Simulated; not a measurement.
**Hf/AlN/Hf: conductance against the thickness of the layer**

Aim: the conductance of Hf/AlN/Hf junctions as the barrier thickens. Both electrodes are Hf hcp(0001); the barrier is AlN zinc blende(111) (whole bilayers). In the first transport cell, after relaxation, the nearest pair of electrode and barrier is Hf–N at 2.10 Å, along the normal, at the lower face and Hf–Al at 3.26 Å, at a slant, at the upper one. All share a net of side 3.156 Å, which strains the lower electrode by -1.4 % and the barrier by +1.4 %, against typed lattice constants near PBE's. The first steps treat the bulk electrodes alone.

Method: PBE DFT, plane waves, PAW files, in the first sound run; inputs show where later runs differ.

## 1. Set-up

It takes space group P6_3/mmc (No. 194, hexagonal). The conventional cell has a = 3.156 Å, b = 3.156 Å, c = 5.099 Å, α = 90.00°, β = 90.00°, γ = 120.00°. Nearest to Hf lie 12 Hf at 3.13 to 3.16 Å.

## 2. Layer spacing of the electrode

The electrode is held to the junction's net and relaxed along the normal; its spacing is used for the ideal lead layers.

input.yaml

```yaml
crystal:
  lattice:
    - [3.156, 0.0, 0.0]
    - [-1.578, 2.7331761743, 0.0]
    - [0.0, 0.0, 5.09860625]
  atoms:
    - { symbol: Hf, position: [0.0, 0.0, 0.0] }
    - { symbol: Hf, position: [0.3333333333, 0.6666666667, 0.5] }
kpoints:
  mp_grid: { grid: [12, 12, 6] }
scf:
  occupations: { method: fermi_dirac, width: 0.1 }
  max_iter: 150
hamiltonian:
  xc: pbe
relax:
  f_tol: 0.01
  max_steps: 40
  cell: { fix: [a, b, angles] }
```

Run with:

```console
> dft run input.yaml --threads 4 --pin off --max-ram 12288MiB --backend cpu --events-out ev --progress --plain --runs-dir out
```

Numbers of over 12 decimals in the logs are rounded to 6 here.

The program printed:

```text
Engine: dft, aarch64-unknown-linux-gnu
Pseudopotentials: kind: paw
Pseudopotential: Hf, paw, valence charge 26, recommended cutoff 420 eV (normal), Hf.paw
Functional definition: PBE
  parameter kappa = 0.804
  parameter beta = 0.066725
  exchange = pbe_x(kappa = kappa, mu = beta*pi^2/3)
  correlation = pbe_c(beta = beta)
Crystal: 2 atoms, lattice volume = 43.980 Å³
Basis set: ecut = 420 eV, 845 PW (Γ), exchange–correlation on 48×48×72 points (8 copies of the dense FFT grid, shifted against one another)
Bands: 32, of which v1, the nominal top of the filled ones, is band 26 counted from 1 (25 counted from 0)
Symmetry: 24 space group operations
Space group: P63/mmc (ITA 194), of the structure as read, at distance tolerance 3.5e-5 Å
k-points: 76 of 864
Non-local potential: Hf, projectors of the file, l = 0: 3, l = 1: 2, l = 2: 2, l = 3: 3
PAW form: soft (Blöchl's): semilocal exchange-correlation on the pseudo side does not see the compensation charge
PAW one-centre angular grid: Hf, 590 points (default); XC on 64 Gauss nodes
Initial density: superposition of atomic densities (neutral atoms: chi_scale 0, normalization atom), corrected by the library's trained network
Initial wavefunctions: pseudopotential atomic-orbital guess
Functional: x = pbe(κ = 0.804, μ = 0.219515), c = pbe(β = 0.066725)
SCF iter   1: F=—  HF=-31442.736211 eV  |F-HF|=—  |Δ(HF+E_count)|=         —  Δρ=2.93e-3  dr2=1.80e-3  ethr=1.77e-3  ⟨swp⟩=4.4  Hψ=7997  notcnv=0
preconditioner: auto → Kerker (q_TF=auto, 2.806 Å⁻¹)  [metal: Δε(μ)=0.048 eV  Ē_g=17.575 eV  σ=0.100 eV  W_gap=0.12  n_scr=22 (ndim 8)  ℏωp=38.8 eV  f_vac=0.000  D(μ)=1.66/eV (n_scr^D=22)]
SCF iter   2: F=—  HF=-31442.736454 eV  |F-HF|=—  |Δ(HF+E_count)|=   2.43e-4  Δρ=1.84e-3  dr2=7.91e-4  ethr=3.46e-6  ⟨swp⟩=2.3  Hψ=4020  notcnv=0
SCF iter   3: F=—  HF=-31442.736682 eV  |F-HF|=—  |Δ(HF+E_count)|=   2.28e-4  Δρ=3.33e-4  dr2=4.52e-5  ethr=1.52e-6  ⟨swp⟩=2.9  Hψ=4457  notcnv=0
SCF iter   4: F=—  HF=-31442.736644 eV  |F-HF|=—  |Δ(HF+E_count)|=   3.83e-5  Δρ=1.98e-4  dr2=9.24e-6  ethr=8.70e-8  ⟨swp⟩=2.0  Hψ=4405  notcnv=0
SCF iter   5: F=—  HF=-31442.736673 eV  |F-HF|=—  |Δ(HF+E_count)|=   2.88e-5  Δρ=4.76e-5  dr2=4.74e-7  ethr=1.78e-8  ⟨swp⟩=2.8  Hψ=4370  notcnv=0
SCF iter   6: F=-31442.736673 eV  HF=-31442.736673 eV  |F-HF|=1.78e-9  |Δ(HF+E_count)|=   4.51e-7  Δρ=1.31e-5  dr2=3.89e-8  ethr=1.92e-10  ⟨swp⟩=5.1  Hψ=10055  notcnv=0
SCF 1 converged in 6 iterations: F = -31442.736673 eV  dr2 = 3.89e-8
  greatest PAW one-centre occupation: 0.998 electrons in one spin orbital (limit 2), on the Hf atom at site 1 (counted from 0), in its partial waves of l = 0
relax step   1: F+E_penalty+E_count = -31442.73667323 eV  Δ(F+E_penalty+E_count) = +0.000e0 eV  max|allowed force component| = 1.943e-16 eV/Å  Δτ_max = 0.0000 Å  P = +2.766 GPa  Ω = 43.980 Å³  fix = [a, b, alpha, beta, gamma]  reactions: a +3.582, b +3.582 GPa  (6 SCF iters, dr2 threshold 1.00e-7 eV, accepted)
Crystal: 2 atoms, lattice volume = 44.441 Å³
Basis set: ecut = 420 eV, 869 PW (Γ), exchange–correlation on 48×48×72 points (8 copies of the dense FFT grid, shifted against one another)
Initial density: handed on by an earlier stage of this run
Initial wavefunctions: those handed on with the density
iter 1 solved again at ethr=7.92e-8 eV; its pass at ethr=3.10e-3 eV (dr2=4.12e-5 eV) is discarded
SCF iter   1: F=—  HF=-31442.736779 eV  |F-HF|=—  |Δ(HF+E_count)|=         —  Δρ=5.19e-4  dr2=6.93e-5  ethr=7.92e-8  ⟨swp⟩=3.0  Hψ=12989  notcnv=0
preconditioner: auto → Kerker (q_TF=auto, 2.801 Å⁻¹)  [metal: Δε(μ)=0.039 eV  Ē_g=17.580 eV  σ=0.100 eV  W_gap=0.10  n_scr=22 (ndim 8)  ℏωp=38.6 eV  f_vac=0.000  D(μ)=1.67/eV (n_scr^D=22)]
SCF iter   2: F=—  HF=-31442.736800 eV  |F-HF|=—  |Δ(HF+E_count)|=   2.10e-5  Δρ=2.97e-4  dr2=2.76e-5  ethr=7.92e-8  ⟨swp⟩=2.0  Hψ=4368  notcnv=0
SCF iter   3: F=—  HF=-31442.736799 eV  |F-HF|=—  |Δ(HF+E_count)|=   1.37e-6  Δρ=1.07e-4  dr2=5.20e-6  ethr=5.31e-8  ⟨swp⟩=2.0  Hψ=3621  notcnv=0
SCF iter   4: F=—  HF=-31442.736796 eV  |F-HF|=—  |Δ(HF+E_count)|=   2.78e-6  Δρ=4.67e-5  dr2=5.94e-7  ethr=9.99e-9  ⟨swp⟩=2.0  Hψ=4418  notcnv=0
SCF iter   5: F=-31442.736796 eV  HF=-31442.736796 eV  |F-HF|=2.01e-8  |Δ(HF+E_count)|=   2.44e-7  Δρ=7.38e-6  dr2=2.11e-8  ethr=3.85e-10  ⟨swp⟩=4.6  Hψ=9292  notcnv=0
SCF 2 converged in 5 iterations: F = -31442.736796 eV  dr2 = 2.11e-8
relax step   2: F+E_penalty+E_count = -31442.73679582 eV  Δ(F+E_penalty+E_count) = -1.226e-4 eV  max|allowed force component| = 2.220e-16 eV/Å  Δτ_max = 0.0000 Å  P = +1.567 GPa  Ω = 44.441 Å³  energy of the carried Pulay correction = -1.322e-4 eV  fix = [a, b, alpha, beta, gamma]  reactions: a +2.820, b +2.820 GPa  (5 SCF iters, dr2 threshold 2.00e-7 eV, accepted)
Crystal: 2 atoms, lattice volume = 44.233 Å³
iter 1 solved again at ethr=1.30e-8 eV; its pass at ethr=3.10e-3 eV (dr2=6.74e-6 eV) is discarded
SCF iter   1: F=—  HF=-31442.737451 eV  |F-HF|=—  |Δ(HF+E_count)|=         —  Δρ=2.36e-4  dr2=1.41e-5  ethr=1.30e-8  ⟨swp⟩=3.0  Hψ=12877  notcnv=0
preconditioner: auto → Kerker (q_TF=auto, 2.803 Å⁻¹)  [metal: Δε(μ)=0.060 eV  Ē_g=17.575 eV  σ=0.100 eV  W_gap=0.15  n_scr=22 (ndim 8)  ℏωp=38.7 eV  f_vac=0.000  D(μ)=1.67/eV (n_scr^D=22)]
SCF iter   2: F=—  HF=-31442.737480 eV  |F-HF|=—  |Δ(HF+E_count)|=   2.97e-5  Δρ=1.36e-4  dr2=5.68e-6  ethr=1.30e-8  ⟨swp⟩=2.0  Hψ=4403  notcnv=0
SCF iter   3: F=—  HF=-31442.737480 eV  |F-HF|=—  |Δ(HF+E_count)|=   1.97e-7  Δρ=5.05e-5  dr2=1.11e-6  ethr=1.09e-8  ⟨swp⟩=2.0  Hψ=3600  notcnv=0
SCF iter   4: F=-31442.737480 eV  HF=-31442.737480 eV  |F-HF|=7.93e-8  |Δ(HF+E_count)|=   5.12e-7  Δρ=2.14e-5  dr2=1.21e-7  ethr=3.85e-10  ⟨swp⟩=3.2  Hψ=11016  notcnv=0
SCF 3 converged in 4 iterations: F = -31442.737480 eV  dr2 = 1.21e-7
relax step   3: F+E_penalty+E_count = -31442.73747954 eV  Δ(F+E_penalty+E_count) = -6.837e-4 eV  max|allowed force component| = 4.441e-16 eV/Å  Δτ_max = 0.0000 Å  P = +2.101 GPa  Ω = 44.233 Å³  energy of the carried Pulay correction = -7.259e-5 eV  fix = [a, b, alpha, beta, gamma]  reactions: a +3.159, b +3.159 GPa  (4 SCF iters, dr2 threshold 2.00e-7 eV, accepted)
Initial wavefunctions: pseudopotential atomic-orbital guess (no wavefunctions were taken with the density)
iter 1 solved again at ethr=3.45e-9 eV; its pass at ethr=3.10e-3 eV (dr2=1.79e-6 eV) is discarded
SCF iter   1: F=—  HF=-31442.737522 eV  |F-HF|=—  |Δ(HF+E_count)|=         —  Δρ=2.33e-5  dr2=1.26e-7  ethr=3.45e-9  ⟨swp⟩=3.8  Hψ=16546  notcnv=0
preconditioner: auto → Kerker (q_TF=auto, 2.803 Å⁻¹)  [metal: Δε(μ)=0.059 eV  Ē_g=17.579 eV  σ=0.100 eV  W_gap=0.15  n_scr=22 (ndim 8)  ℏωp=38.7 eV  f_vac=0.000  D(μ)=1.67/eV (n_scr^D=22)]
SCF iter   2: F=—  HF=-31442.737554 eV  |F-HF|=—  |Δ(HF+E_count)|=   3.21e-5  Δρ=1.51e-5  dr2=6.58e-8  ethr=2.41e-10  ⟨swp⟩=2.0  Hψ=3605  notcnv=0
SCF iter   3: F=—  HF=-31442.737554 eV  |F-HF|=—  |Δ(HF+E_count)|=   8.71e-9  Δρ=5.42e-6  dr2=1.16e-8  ethr=1.27e-10  ⟨swp⟩=2.0  Hψ=4405  notcnv=0
SCF iter   4: F=—  HF=-31442.737554 eV  |F-HF|=—  |Δ(HF+E_count)|=   1.54e-9  Δρ=2.22e-6  dr2=2.21e-9  ethr=2.23e-11  ⟨swp⟩=2.0  Hψ=4316  notcnv=0
SCF iter   5: F=—  HF=-31442.737554 eV  |F-HF|=—  |Δ(HF+E_count)|=  4.11e-10  Δρ=4.43e-7  dr2=1.14e-10  ethr=4.25e-12  ⟨swp⟩=2.0  Hψ=3800  notcnv=0
SCF iter   6: F=—  HF=-31442.737554 eV  |F-HF|=—  |Δ(HF+E_count)|=  3.64e-12  Δρ=1.09e-7  dr2=6.12e-12  ethr=1.00e-12  ⟨swp⟩=6.2  Hψ=12067  notcnv=0
SCF iter   7: F=-31442.737554 eV  HF=-31442.737554 eV  |F-HF|=2.18e-11  |Δ(HF+E_count)|=  1.46e-11  Δρ=1.53e-8  dr2=9.22e-14  ethr=1.00e-12  ⟨swp⟩=5.7  Hψ=11197  notcnv=0
SCF 4 converged in 7 iterations: F = -31442.737554 eV  dr2 = 9.22e-14
relax step   4: F+E_penalty+E_count = -31442.73755399 eV  Δ(F+E_penalty+E_count) = -7.445e-5 eV  max|allowed force component| = 4.441e-16 eV/Å  Δτ_max = 0.0000 Å  P = +2.101 GPa  Ω = 44.233 Å³  fix = [a, b, alpha, beta, gamma]  reactions: a +3.159, b +3.159 GPa  stress off target by 1.48e-2 GPa on what of the cell is left free  SCF on the basis re-selected at this cell (its energy is not comparable with the rows above)  (7 SCF iters)
basis re-selected at this cell: Δ(F+E_penalty+E_count) = -7.445e-5 eV, ΔP = +0.000 GPa vs the last step (what re-selecting the basis moved, of the pressure what is left beyond the Pulay correction that the steps carried, after the strain that the cell walked since its last selection, with what the two solves' SCF thresholds leave and, on support functions, any second-order correction that the steps lacked; it is no m [...]
SCF converged after 7 iterations
Free energy (F): -31442.737554 eV
Harris-Foulkes:  -31442.737554 eV  (|F-HF|=2.18e-11)
Internal energy: -31442.679838 eV  (E = F + TS)
E sigma→0 (E₀):  -31442.708696 eV
Entropy (-TS):   -0.057716 eV (-28.858 meV/atom)
Fermi energy:    20.131675 eV
--- Per-component energies (eV) ---
  E_band       = 87.191833
  E_kinetic    = 849.522118
  E_local      = -10078.774841  (includes V_loc(G=0)·N_el)
  E_nonlocal   = -2488.576686
  E_hartree    = 4747.415024
  E_xc         = -600.687416
  E_vxc        = -532.997024  (∫ρ·V_xc dr)
  E_paw        = -13855.890617  (= ΣΔE_a)
  E_vpaw       = 2843.188231  (= ΣTr[D̂ρ^β])
  E_aug_tail   = -0.000002  (compensation charges beyond the density's cutoff)
  E_ewald      = -10015.687418
  E_smearing   = -0.057716  (= −TS)
  E_closure    = -0.000000  (closes the sum)
  Σ components = -31442.737554   (vs F -31442.737554, Δ=0.00e0)
--- Forces (eV/Å), atoms counted from 1 ---
  atom   1  Hf     0.00000000     0.00000000    -0.00000000
  atom   2  Hf     0.00000000    -0.00000000     0.00000000
  max |Σ_I F_I| component: 0.00e0 eV/Å
--- Stress (GPa, compression-positive) ---
        3.159382       0.000000      -0.000000
        0.000000       3.159382       0.000000
       -0.000000       0.000000      -0.014754
  P = ⅓ Tr σ = 2.1013 GPa (21.013 kbar)
--- Relaxed structure (3 steps of the walk, 3 accepted, 1 SCFs on fresh bases) ---
  F+E_penalty+E_count = -31442.73755399 eV   max|allowed force component| = 4.441e-16 eV/Å   (the final SCF, on the basis selected at the relaxed cell)
  cell:  # Å, volume = 44.2326 Å³
    - [3.156000, 0, 0]
    - [-1.578000, 2.733176, 0]
    - [0, 0, 5.127884]
  atoms:
    - { symbol: Hf, position: [9.251858539620039e-18, -5.0885221963063393e-17, 0] }
    - { symbol: Hf, position: [0.333333, 0.666667, 0.5] }
```

Elapsed: 4.8 s, on 4 threads of Arm Neoverse V1, shared host; peak memory 0.41 GiB; 18 s of CPU time.

Step by step:

```
step  energy less that of the first step (eV)  largest force component (eV/Å)  pressure (GPa)  volume (Å³)
   1                                   0.0000                          0.0000            2.77        43.98
   2                                  -0.0001                          0.0000            1.57        44.44
   3                                  -0.0008                          0.0000            2.10        44.23
  4*                                  -0.0009                          0.0000            2.10        44.23
```

Relaxation steps marked * repeat the geometry before them on a plane-wave basis chosen anew for their cell, so energy and pressure can jump there.

Forces are held to the 24 operations that the run works with; a distortion that breaks them can't arise in this run.

```
conventional cell, symmetrised  before  after  change
                         a (Å)   3.156  3.156  -0.0 %
                         b (Å)   3.156  3.156  -0.0 %
                         c (Å)   5.099  5.128  +0.6 %
              volume (Å³/atom)   21.99  22.12  +0.6 %
```

The relaxed structure:

```cif
data_structure
_symmetry_space_group_name_H-M 'P 1'
_symmetry_Int_Tables_number 1
_cell_length_a 3.1560
_cell_length_b 3.1560
_cell_length_c 5.1279
_cell_angle_alpha 90.000
_cell_angle_beta 90.000
_cell_angle_gamma 120.000
_cell_volume 44.23
loop_
_atom_site_label
_atom_site_type_symbol
_atom_site_fract_x
_atom_site_fract_y
_atom_site_fract_z
_atom_site_occupancy
Hf1 Hf 0.00000 0.00000 0.00000 1
Hf2 Hf 0.33333 0.66667 0.50000 1
```

This step gave:

```yaml
free_energy: -31442.7376 eV
fermi_energy: 20.13 eV
pressure: 2.101 GPa
```

[end of part 1 of 6]

[Logs are printed without paths, hosts, clocks, repeated set-up lines and the standing remarks that a program may print on its own settings, such as how far it seeks lower states.]

[Hosts, paths, dates, database ids (printed as entryN), source tags and the programs' standing remarks are cut or masked in the printed files.]
